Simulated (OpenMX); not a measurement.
# HPbNO4 (P1) in OpenMX: notebook

One crystal, HPbNO4, is run at these levels: PBE; tasks: band structure.

Program: OpenMX 3.8.5. These are calculated values, not measurements. Logs are shortened: lines on timing, memory, paths and dates and some standing lists are left out, and cuts for length are marked.

## (1) The crystal as given

The typed cell holds 7 atoms: a = 4.275 Å, b = 5.609 Å, c = 5.670 Å, α = 100.02°, β = 111.92°, γ = 111.82°.

The cell was built by a generator and needn't be a form met in nature.

## (2) Band structure, PBE, non-collinear spin, zero start

File HPbNO4.dat:

```
System.CurrrentDirectory             ./
System.Name                          HPbNO4
DATA.PATH                            ./DFT_DATA13
level.of.stdout                      1
level.of.fileout                     0
Species.Number                       4
<Definition.of.Atomic.Species
  H   H6.0-s2p1              H_PBE13
  Pb  Pb8.0-s3p2d2f1         Pb_PBE13
  N   N6.0-s2p2d1            N_PBE13
  O   O6.0-s2p2d1            O_PBE13
Definition.of.Atomic.Species>

Atoms.Number                         7
Atoms.SpeciesAndCoordinates.Unit     FRAC
<Atoms.SpeciesAndCoordinates
    1  H     0.9907300000    0.0333000000    0.9099400000   0.500  0.500     0.00    0.00    0.00    0.00  0  off
    2  Pb    0.5027400000    0.8198900000    0.1428700000   7.000  7.000     0.00    0.00    0.00    0.00  0  off
    3  N     0.0083800000    0.4740800000    0.5026500000   2.500  2.500     0.00    0.00    0.00    0.00  0  off
    4  O     0.9981600000    0.9274100000    0.0287700000   3.000  3.000     0.00    0.00    0.00    0.00  0  off
    5  O     0.1946700000    0.7343500000    0.6085200000   3.000  3.000     0.00    0.00    0.00    0.00  0  off
    6  O     0.8167300000    0.3588200000    0.2455600000   3.000  3.000     0.00    0.00    0.00    0.00  0  off
    7  O     0.0138100000    0.3312100000    0.6521700000   3.000  3.000     0.00    0.00    0.00    0.00  0  off
Atoms.SpeciesAndCoordinates>

Atoms.UnitVectors.Unit               Ang
<Atoms.UnitVectors
     4.2753100000   -0.0004000000    0.0063600000
    -2.0839900000    5.2077500000   -0.0490700000
    -2.1237700000   -1.8657400000    4.9149100000
Atoms.UnitVectors>

scf.XcType                           GGA-PBE
scf.SpinPolarization                 nc
scf.ElectronicTemperature            580.226
scf.energycutoff                     500.0
scf.maxIter                          100
scf.EigenvalueSolver                 band
scf.Kgrid                            5 5 5
scf.Mixing.Type                      rmm-diisk
scf.Init.Mixing.Weight               0.05
scf.Min.Mixing.Weight                0.001
scf.Max.Mixing.Weight                0.3
scf.Mixing.History                   25
scf.Mixing.StartPulay                8
scf.criterion                        1.0e-7
MD.Type                              nomd
Band.dispersion                      on
Band.Nkpath                          7
<Band.kpath
    9   0.000000  0.500000  0.000000    0.000000  0.000000  0.000000  X G
    9   0.000000  0.000000  0.000000    0.000000  0.000000 -0.500000  G Y
   11   0.000000  0.500000 -0.500000    0.000000  0.000000  0.000000  L G
   12   0.000000  0.000000  0.000000   -0.500000  0.000000  0.500000  G Z
   13  -0.500000  0.500000  0.500000    0.000000  0.000000  0.000000  N G
   13   0.000000  0.000000  0.000000   -0.500000  0.000000  0.000000  G M
   12  -0.500000  0.500000  0.000000    0.000000  0.000000  0.000000  R G
Band.kpath>
```

Potentials or basis: OpenMX 2013 PBE set, H6.0-s2p1, Pb8.0-s3p2d2f1, N6.0-s2p2d1, O6.0-s2p2d1, grid cutoff 500 Ry.

Started as:

```sh
> openmx HPbNO4.dat -nt 1 > HPbNO4.std
```

HPbNO4.out:

```text
Required cutoff energy (Ryd) for 3D-grids = 500.0000
      Used cutoff energy (Ryd) for 3D-grids = 524.5171, 480.7448, 471.2176
  Num. of grids of a-, b-, and c-axes = 48, 64, 64

  Num.Grid1.    48
  Num.Grid2.    64
  Num.Grid3.    64

  Cell_Volume =    736.437085347661 (Bohr^3)
  GridVol     =      0.003745712714 (Bohr^3)
  Cell vectors (bohr) of the grid cell (gtv)
    gtv_a =  0.168315925338, -0.000015747717,  0.000250388693
    gtv_b = -0.061533907233,  0.153769070578, -0.001448888348
    gtv_c = -0.062708490043, -0.055089646343,  0.145122393102
    |gtv_a| =  0.168316112315
    |gtv_b| =  0.165630456388
    |gtv_c| =  0.167414852499

***********************************************************

***********************************************************
                  SCF history at MD= 1
***********************************************************

   SCF=   1  NormRD=  1.000000000000  Uele= -27.934841946862
   SCF=   2  NormRD=  5.911671441299  Uele= -27.749578947575
   SCF=   3  NormRD=  5.893631083071  Uele= -27.745422571592
   SCF=   4  NormRD=  3.167374941005  Uele= -27.090926943615
   SCF=   5  NormRD=  1.924872911007  Uele= -26.690370075687
   SCF=   6  NormRD=  1.302971815798  Uele= -26.556181696180
   SCF=   7  NormRD=  0.883451948988  Uele= -26.495785828233
   SCF=   8  NormRD=  0.348658693953  Uele= -26.464079855043
   SCF=   9  NormRD=  0.021526001952  Uele= -26.413755977574
   SCF=  10  NormRD=  0.010467751076  Uele= -26.404808382735
   SCF=  11  NormRD=  0.006978180420  Uele= -26.403170105704
   SCF=  12  NormRD=  0.001087321624  Uele= -26.404323459965
   SCF=  13  NormRD=  0.001398475428  Uele= -26.403911949979
   SCF=  14  NormRD=  0.000146866458  Uele= -26.403888938752
   SCF=  15  NormRD=  0.000104610650  Uele= -26.403914925028
   SCF=  16  NormRD=  0.000007539557  Uele= -26.403900053964
   SCF=  17  NormRD=  0.000003168882  Uele= -26.403897998041
   SCF=  18  NormRD=  0.000003033050  Uele= -26.403897108550
   SCF=  19  NormRD=  0.000000691583  Uele= -26.403897060386

***********************************************************
        Total energy (Hartree) at MD = 1
***********************************************************

  Uele.        -26.403897060386

  Ukin.         89.710389640424
  UH0.       -1493.582833943344
  UH1.           0.118600093692
  Una.         -86.439504604257
  Unl.           1.901954894304
  Uxc0.        -16.297150138606
  Uxc1.        -16.297150138606
  Ucore.      1380.268445482668
  Uhub.          0.000000000000
[... 490 lines left out ...]
    3    N   0.00000            53.88198  118.28460
    4    O   0.00000            35.80110   93.85454
    5    O   0.00000            90.06908  257.14872
    6    O   0.00000           100.49817  109.25953
    7    O   0.00000           122.55002  115.35023

  Decomposed Orbital Moments

    1    H         Orbital Moment(muB)    Angles (Deg)
            multiple
  s           0    0.000000000           90.0000    0.0000
   sum over m      0.000000000           90.0000    0.0000
  s           1    0.000000000           90.0000    0.0000
   sum over m      0.000000000           90.0000    0.0000
  px          0    0.000000001           35.9957   90.0000
  py          0    0.000000001            1.1548    0.0000
  pz          0    0.000000000           90.0000   88.4105
   sum over m      0.000000001           36.0062   88.4105
[... 14 lines left out ...]
  py          1    0.000000000          170.3578    0.0000
  pz          1    0.000000000           90.0000  -75.5133
   sum over m      0.000000000          145.8172  -75.5133
  d3z^2-r^2   0    0.000000000           90.0000  269.2653
  dx^2-y^2    0    0.000000000          159.3827  -88.7398
  dxy         0    0.000000000          177.6541  -79.8874
  dxz         0    0.000000000           92.3960  -89.4404
  dyz         0    0.000000000          127.2696  -84.8235
   sum over m      0.000000000          142.9980  -89.2000
  d3z^2-r^2   1    0.000000001           90.0000   89.9886
  dx^2-y^2    1    0.000000004           20.3236   89.2001
  dxy         1    0.000000004            0.4315  268.4161
  dxz         1    0.000000003           90.8915   90.0161
  dyz         1    0.000000000          141.4830  -55.1392
   sum over m      0.000000009           36.5702   89.6065
  f5z^2-3r^2  0    0.000000000           90.0000   85.6466
  f5xz^2-xr^2 0    0.000000000           93.7129   90.0517
  f5yz^2-yr^2 0    0.000000000           98.1028  -78.8395
  fzx^2-zy^2  0    0.000000000          144.8126  -87.4709
  fxyz        0    0.000000000          130.3303  -89.3926
  fx^3-3*xy^2 0    0.000000000          112.7840  -88.4684
  f3yx^2-y^3  0    0.000000000          105.1890  -87.3367
   sum over m      0.000000000          148.6223  -80.4137

    3    N         Orbital Moment(muB)    Angles (Deg)
            multiple
  s           0    0.000000000           90.0000    0.0000
   sum over m      0.000000000           90.0000    0.0000
  s           1    0.000000000           90.0000    0.0000
   sum over m      0.000000000           90.0000    0.0000
  px          0    0.000000000           54.7819   90.0000
  py          0    0.000000000           61.6764  180.0000
  pz          0    0.000000000           90.0000  142.6370
   sum over m      0.000000000           66.8106  142.6370
  px          1    0.000000000           38.9050   90.0000
  py          1    0.000000000           24.6274    0.0000
  pz          1    0.000000000           90.0000   60.4027
   sum over m      0.000000000           42.8659   60.4027
  d3z^2-r^2   0    0.000000000           90.0000    4.8184
[... 76 lines left out ...]
  py          0    0.000000000          149.4825  180.0000
  pz          0    0.000000000           90.0000  180.2255
   sum over m      0.000000000          149.4823  180.2255
  px          1    0.000000000           24.7801   90.0000
  py          1    0.000000000           31.8536   -0.0000
  pz          1    0.000000000           90.0000   36.6124
   sum over m      0.000000000           37.7418   36.6124
  d3z^2-r^2   0    0.000000000           90.0000  167.9139
  dx^2-y^2    0    0.000000000          143.4256  262.2916
  dxy         0    0.000000000          151.6159   92.1581
  dxz         0    0.000000000           32.0206  268.1716
  dyz         0    0.000000000           37.2510  135.8690
   sum over m      0.000000000           88.0665  189.5863

***********************************************************
       xyz-coordinates (Ang) and forces (Hartree/Bohr)
***********************************************************

<coordinates.forces
  7
    1     H     2.23378  -1.52469   4.47694  -0.000008747894  0.000915772866 -0.000735333730
    2    Pb     0.13730   4.00302   0.66516  -0.000039142471 -0.003406448952  0.002292312485
    3     N    -2.01966   1.53107   2.44727  -0.000019149076 -0.001475205630  0.000705680230
    4     O     2.27363   4.77564   0.10224   0.000002262494  0.001473901634 -0.001040884416
    5     O    -1.99046   2.68889   2.95602   0.000661433043  0.020568840012  0.007843929488
    6     O     2.22248   1.41017   1.19449  -0.000584630208 -0.000768187801 -0.021673213980
    7     O    -2.01626   0.50807   3.18919  -0.000028620916 -0.017268127299  0.012492168330
coordinates.forces>

***********************************************************
       Fractional coordinates of the final structure
***********************************************************

     1      H     0.99073000000000   0.03330000000000   0.90994000000000
     2     Pb     0.50274000000000   0.81989000000000   0.14287000000000
     3      N     0.00838000000000   0.47408000000000   0.50265000000000
     4      O     0.99816000000000   0.92741000000000   0.02877000000000
     5      O     0.19467000000000   0.73435000000000   0.60852000000000
     6      O     0.81673000000000   0.35882000000000   0.24556000000000
     7      O     0.01381000000000   0.33121000000000   0.65217000000000
```

HPbNO4.std:

```text
*******************************************************
 Welcome to OpenMX   Ver. 3.8.5
 Copyright (C), 2002-2014, T. Ozaki
 OpenMX comes with ABSOLUTELY NO WARRANTY.
 This is free software, and you are welcome to
 redistribute it under the constitution of the GNU-GPL.
*******************************************************
[... 271 lines left out ...]
  Uzs   =       0.000000000000
  Uzo   =       0.000000000000
  Uef   =       0.000000000000
  UvdW  =       0.000000000000
  Utot  =    -140.617248713725

*******************************************************
             MD or geometry opt. at MD = 1
*******************************************************

outputting data on grids to files...

The calculation was normally finished.
```

Wall time 11 min (1 thread of Intel Xeon Platinum 8488C (Sapphire Rapids), shared host); peak memory 2.2 GiB.

What came out:

```
Free energy             : -3826.3903 eV
Largest force           : 1.133 eV/Å
Band gap on the k mesh  : 3.03 eV, indirect (least direct gap 3.25 eV)
Band gap along the path : 2.99 eV, indirect (least direct gap 3.27 eV)
Net moment              : 0.00 μB per cell
Mulliken charges        : H +0.28; Pb +0.65; N +0.68; O -0.54, -0.36, -0.35 e
```

Forces on the atoms (eV/Å):
```
H    0.000  0.047 -0.038
Pb  -0.002 -0.175  0.118
N   -0.001 -0.076  0.036
O    0.000  0.076 -0.054
O    0.034  1.058  0.403
O   -0.030 -0.040 -1.114
O   -0.001 -0.888  0.642
```

Levels at the corners of the path, in eV from the valence-band top:
```
point  band 41  band 42  band 43  band 44  band 45  band 46  band 47  band 48
    X    -0.97    -0.97    -0.80    -0.80     3.22     3.22     4.01     4.01
    Γ    -0.94    -0.94    -0.38    -0.38     3.39     3.39     4.44     4.44
  Y|L    -0.94    -0.94    -0.82    -0.82     3.24     3.24     3.90     3.90
    Γ    -0.94    -0.94    -0.38    -0.38     3.39     3.39     4.44     4.44
  Z|N    -0.41    -0.41    -0.35    -0.35     2.99     2.99     5.16     5.16
    Γ    -0.94    -0.94    -0.38    -0.38     3.39     3.39     4.44     4.44
  M|R    -0.69    -0.69     0.00     0.00     3.27     3.27     4.14     4.14
    Γ    -0.94    -0.94    -0.38    -0.38     3.39     3.39     4.44     4.44
```

Caveat: Mulliken charges move with the basis; spin-orbit coupling is left out, which as a rule narrows the gap of such compounds by several tenths of an eV; the basis of atomic orbitals isn't converged, which shifts pressures, moduli and gaps; forces of over 1 eV/Å show positions far from the minimum, so gaps and moduli don't describe the material at rest. A hybrid or GW would open this gap; PBE tends to underestimate it.

## (3) Band structure, PBE, non-collinear spin, zero start, spin-orbit coupling

HPbNO4.dat: that of step 2 with these lines changed.

```diff
@@ -34,2 +34,3 @@
 scf.SpinPolarization                 nc
+scf.SpinOrbit.Coupling               on
 scf.ElectronicTemperature            580.226
```

Potentials or basis: OpenMX 2013 PBE set, H6.0-s2p1, Pb8.0-s3p2d2f1, N6.0-s2p2d1, O6.0-s2p2d1, grid cutoff 500 Ry.

Started as:

```sh
> openmx HPbNO4.dat -nt 1 > HPbNO4.std
```

Run time: 12 min. Hardware: 1 thread of Intel Xeon Platinum 8488C (Sapphire Rapids), shared host; peak memory 2.2 GiB.

The run converged. Its results:

```yaml
Largest_force: 1.136 eV/Å
Band_gap_on_the_k_mesh: 2.88 eV, indirect (least direct gap 3.14 eV)
Band_gap_along_the_path: 2.98 eV, indirect (least direct gap 3.29 eV)
Net_moment: 0.00 μB per cell
Mulliken_charges: H +0.29; Pb +0.64; N +0.68; O -0.54, -0.35, -0.36 e
```

Forces on the atoms (eV/Å):
```
H   -0.001  0.056 -0.045
Pb  -0.002 -0.180  0.121
N   -0.001 -0.088  0.045
O    0.000  0.068 -0.047
O    0.034  1.063  0.397
O   -0.030 -0.032 -1.117
O   -0.001 -0.885  0.640
```

Levels at the corners of the path, in eV from the valence-band top:
| point | band 41 | band 42 | band 43 | band 44 | band 45 | band 46 | band 47 | band 48 |
| --- | --- | --- | --- | --- | --- | --- | --- | --- |
| X | -0.95 | -0.95 | -0.80 | -0.80 | 3.24 | 3.24 | 3.72 | 3.72 |
| Γ | -0.93 | -0.93 | -0.37 | -0.37 | 3.41 | 3.41 | 4.07 | 4.07 |
| Y|L | -0.92 | -0.92 | -0.82 | -0.82 | 3.25 | 3.25 | 3.66 | 3.66 |
| Γ | -0.93 | -0.93 | -0.37 | -0.37 | 3.41 | 3.41 | 4.07 | 4.07 |
| Z|N | -0.41 | -0.41 | -0.35 | -0.35 | 2.99 | 2.99 | 4.51 | 4.51 |
| Γ | -0.93 | -0.93 | -0.37 | -0.37 | 3.41 | 3.41 | 4.07 | 4.07 |
| M|R | -0.69 | -0.69 | 0.00 | 0.00 | 3.29 | 3.29 | 3.86 | 3.86 |
| Γ | -0.93 | -0.93 | -0.37 | -0.37 | 3.41 | 3.41 | 4.07 | 4.07 |

Caveat: Mulliken charges move with the basis; total energies with and without spin-orbit coupling shouldn't be compared in this program; the basis of atomic orbitals isn't converged, which shifts pressures, moduli and gaps; forces of over 1 eV/Å show positions far from the minimum, so gaps and moduli don't describe the material at rest.

## (4) Band structure, PBE

File HPbNO4.dat:

```
System.CurrrentDirectory             ./
System.Name                          HPbNO4
DATA.PATH                            ./DFT_DATA13
level.of.stdout                      1
level.of.fileout                     1
Species.Number                       4
<Definition.of.Atomic.Species
  H   H6.0-s2p1              H_PBE13
  Pb  Pb8.0-s3p2d2f1         Pb_PBE13
  N   N6.0-s2p2d1            N_PBE13
  O   O6.0-s2p2d1            O_PBE13
Definition.of.Atomic.Species>

Atoms.Number                         7
Atoms.SpeciesAndCoordinates.Unit     FRAC
<Atoms.SpeciesAndCoordinates
    1  H     0.9907300000    0.0333000000    0.9099400000   0.500  0.500
    2  Pb    0.5027400000    0.8198900000    0.1428700000   7.000  7.000
    3  N     0.0083800000    0.4740800000    0.5026500000   2.500  2.500
    4  O     0.9981600000    0.9274100000    0.0287700000   3.000  3.000
    5  O     0.1946700000    0.7343500000    0.6085200000   3.000  3.000
    6  O     0.8167300000    0.3588200000    0.2455600000   3.000  3.000
    7  O     0.0138100000    0.3312100000    0.6521700000   3.000  3.000
Atoms.SpeciesAndCoordinates>

Atoms.UnitVectors.Unit               Ang
<Atoms.UnitVectors
     4.2753100000   -0.0004000000    0.0063600000
    -2.0839900000    5.2077500000   -0.0490700000
    -2.1237700000   -1.8657400000    4.9149100000
Atoms.UnitVectors>

scf.XcType                           GGA-PBE
scf.SpinPolarization                 off
scf.ElectronicTemperature            580.226
scf.energycutoff                     500.0
scf.maxIter                          100
scf.EigenvalueSolver                 band
scf.Kgrid                            9 7 7
scf.Mixing.Type                      rmm-diisk
scf.Init.Mixing.Weight               0.05
scf.Min.Mixing.Weight                0.001
scf.Max.Mixing.Weight                0.3
scf.Mixing.History                   25
scf.Mixing.StartPulay                8
scf.criterion                        1.0e-8
scf.stress.tensor                    on
MD.Type                              nomd
Band.dispersion                      on
Band.Nkpath                          7
<Band.kpath
   14   0.000000  0.500000  0.000000    0.000000  0.000000  0.000000  X G
   14   0.000000  0.000000  0.000000    0.000000  0.000000 -0.500000  G Y
   16   0.000000  0.500000 -0.500000    0.000000  0.000000  0.000000  L G
   18   0.000000  0.000000  0.000000   -0.500000  0.000000  0.500000  G Z
   20  -0.500000  0.500000  0.500000    0.000000  0.000000  0.000000  N G
   20   0.000000  0.000000  0.000000   -0.500000  0.000000  0.000000  G M
   18  -0.500000  0.500000  0.000000    0.000000  0.000000  0.000000  R G
Band.kpath>
```

Started as:

```sh
> openmx HPbNO4.dat -nt 1 > HPbNO4.std
```

Wall time 4.9 min (1 thread of Intel Xeon Platinum 8488C (Sapphire Rapids), shared host); peak memory 1.7 GiB.

The run converged. Its results:

| Quantity | Value |
| --- | --- |
| Free energy | -3826.3903 eV |
| Pressure | 2.1 GPa |
| Largest force | 1.132 eV/Å |
| Band gap on the k mesh | 2.94 eV, indirect (least direct gap 3.23 eV) |
| Band gap along the path | 2.99 eV, indirect (least direct gap 3.27 eV) |
| Mulliken charges | H +0.28; Pb +0.65; N +0.68; O -0.54, -0.36, -0.35 e |

Forces on the atoms (eV/Å):
```
H    0.000  0.047 -0.038
Pb  -0.002 -0.175  0.118
N   -0.001 -0.076  0.036
O    0.000  0.076 -0.053
O    0.034  1.058  0.403
O   -0.030 -0.040 -1.114
O   -0.001 -0.888  0.642
```

Levels at the corners of the path, in eV from the valence-band top:
| point | band 20 | band 21 | band 22 | band 23 | band 24 | band 25 |
| --- | --- | --- | --- | --- | --- | --- |
| X | -1.52 | -0.97 | -0.80 | 3.22 | 4.01 | 4.73 |
| Γ | -2.05 | -0.94 | -0.38 | 3.39 | 4.44 | 5.09 |
| Y|L | -1.53 | -0.94 | -0.82 | 3.24 | 3.90 | 4.86 |
| Γ | -2.05 | -0.94 | -0.38 | 3.39 | 4.44 | 5.09 |
| Z|N | -0.77 | -0.41 | -0.35 | 2.99 | 5.16 | 5.26 |
| Γ | -2.05 | -0.94 | -0.38 | 3.39 | 4.44 | 5.09 |
| M|R | -1.13 | -0.69 | 0.00 | 3.27 | 4.14 | 5.37 |
| Γ | -2.05 | -0.94 | -0.38 | 3.39 | 4.44 | 5.09 |

Caveat: Mulliken charges move with the basis; spin-orbit coupling is left out, which as a rule narrows the gap of such compounds by several tenths of an eV; the basis of atomic orbitals isn't converged, which shifts pressures, moduli and gaps; forces of over 1 eV/Å show positions far from the minimum, so gaps and moduli don't describe the material at rest.

[end of part 1 of 2]
